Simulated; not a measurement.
## LaC2: La vacancy

Level of theory: PBE, no spin polarisation, scalar-relativistic; plane waves to 420 eV (PAW set soft_2), k-mesh 3×3×3.

The relaxed host crystal (no gap at this level of theory):

```cif
data_structure
_symmetry_space_group_name_H-M 'P 1'
_symmetry_Int_Tables_number 1
_cell_length_a 4.3137
_cell_length_b 4.3137
_cell_length_c 4.3137
_cell_angle_alpha 125.468
_cell_angle_beta 125.468
_cell_angle_gamma 80.764
_cell_volume 51.33
loop_
_atom_site_label
_atom_site_type_symbol
_atom_site_fract_x
_atom_site_fract_y
_atom_site_fract_z
_atom_site_occupancy
La1 La 0.00000 0.00000 0.00000 1
C1 C 0.40146 0.40146 0.00000 1
C2 C 0.59854 0.59854 0.00000 1
```

Supercell of 24 atoms, rows of the matrix [[0,2,2],[2,0,2],[0,0,-2]] times the cell vectors; La vacancy at (0.000, 0.000, 0.000) in fractions of the cell above. Atoms are relaxed at the host's cell. The cell loses 1 of its 8 La, so this is a heavily defective crystal.

Distances from the empty La site (Å), by shell of the perfect crystal:

| shell | perfect crystal | relaxed, charge 0 |
| --- | --- | --- |
| 2 C | 2.64 | 2.67 |
| 8 C | 2.87 | 2.96 |

```csv
charge,gap of the cell on the mesh (eV)
0,0.00
```

Formation energy of the neutral defect: 4.52 eV, taking atoms from and to the elements' standard states (no corrections for gases), so it belongs to those chemical potentials alone.

Relaxed cell at charge 0:

```
LaC2 V_La charge 0
1.0
     7.9048    0.0000    0.0000
     0.0000    7.9048    0.0000
    -3.9524   -3.9524    6.5719
La C
7 16
Direct
  0.5000 0.5000 0.0000
  0.0000 0.5000 0.5000
  0.0000 0.5000 0.0000
  0.5000 0.0000 0.5000
  0.5000 0.0000 0.0000
  0.0000 0.0000 0.5000
  0.0000 0.0000 0.0000
  0.1926 0.1926 0.4027
  0.1996 0.1996 0.8992
  0.7101 0.1926 0.4027
  0.7008 0.2008 0.9015
  0.1926 0.7101 0.4027
  0.2008 0.7008 0.9015
  0.7101 0.7101 0.4027
  0.7031 0.7031 0.9063
  0.2899 0.2899 0.5973
  0.2969 0.2969 0.0937
  0.8074 0.2899 0.5973
  0.7992 0.2992 0.0985
  0.2899 0.8074 0.5973
  0.2992 0.7992 0.0985
  0.8074 0.8074 0.5973
  0.8004 0.8004 0.1008
```

Caveats: small supercell, so energies and levels can be off by tenths of an eV; the atoms kept the symmetry of the start, so a distorted state could lie lower.

Wall time of the runs, where recorded: PBE cell relaxation (2 runs, 3 atoms), 2.4 to 5.3 s each; PBE single point (24 atoms), 4.5 s; PBE relaxation (23 atoms), 16 s. They ran on 8 threads of Arm Neoverse V2. Launch command: `dft run input.yaml --threads 8 --pin off --max-ram 14336MiB --backend cpu --events-out ev --progress --plain --runs-dir out`. This isn't a like-for-like benchmark. The machines were shared with other jobs. The program was a development build.
